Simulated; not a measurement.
**Computed properties of CdO (4H polytype)**

All numbers come from an electronic-structure code. All values are calculated for a non-magnetic cell, which may be hypothetical.

CdO (4H polytype), relaxed with r2SCAN. Space group P6_3mc (No. 186), hexagonal; a = 3.608 Å, c = 11.569 Å in the conventional setting, 16.30 Å³ an atom. Around Cd lie 4 O at 2.19–2.21 Å; around Cd lie 4 O at 2.19–2.20 Å; around O lie 4 Cd at 2.19–2.21 Å; around O lie 4 Cd at 2.19–2.20 Å.

```
Cd O
1.0
     3.60809    0.00000    0.00000
    -1.80405    3.12470    0.00000
     0.00000    0.00000   11.56938
Cd O
4 4
Direct
  0.00000 0.00000 0.99836
  0.33333 0.66667 0.24863
  0.00000 0.00000 0.49836
  0.66667 0.33333 0.74863
  0.00000 0.00000 0.18926
  0.33333 0.66667 0.43875
  0.00000 0.00000 0.68926
  0.66667 0.33333 0.93875
```

Gaps on the r2SCAN cell, each the least over its mesh and the special points:
```
  level   k mesh  gap (eV)      kind           edges  least direct gap (eV)        rough cost
    LDA  12×12×2         0         –               –                      –   23 core-seconds
    PBE  12×12×2         0         –               –                      –   40 core-seconds
PBE+SOC  12×12×2      0.04  indirect  Γ–A (0.10) → Γ                   0.04  2.8 core-minutes
 r2SCAN  12×12×2      0.10    direct               Γ                   0.10   40 core-seconds
  HSE06    6×6×2      1.04    direct               Γ                   1.04    6 core-minutes
```
All runs use a smearing of 0.02 eV.
Wave cutoffs: 420 eV, 500 eV (r2SCAN).
Points off the special ones are mesh points or PBE's searched band edges, reused at the other levels. Gaps under 0.1 eV (PBE+SOC) can't be told from a closed one: the bands may be in normal order or already inverted, which a gap's size doesn't show.
Costs come from shared machines and give only the order; PBE's includes the band path. The runs had 4 threads of Intel(R) Xeon(R) Platinum 8488C (Sapphire Rapids), with other jobs on the host.

HSE06 gives a direct gap of 1.04 eV at Γ. The PBE+SOC gap is indirect, 0.037 eV (Γ–A (0.10 of the way from Γ) to Γ), below the direct gap of 0.041 eV at Γ–A (0.10 of the way from Γ). (With 0.02 eV of smearing so small a gap leaves both edges partly filled, and it could close between the points sampled.) Least and direct gap differ so little that the kind isn't settled.

Direct and least gap lie within 0.04 eV at some levels, so the kind of gap isn't settled.

Only the levels marked +SOC include spin-orbit coupling.

The meshes of the hybrids are coarse, so their gaps aren't converged to the digits shown.
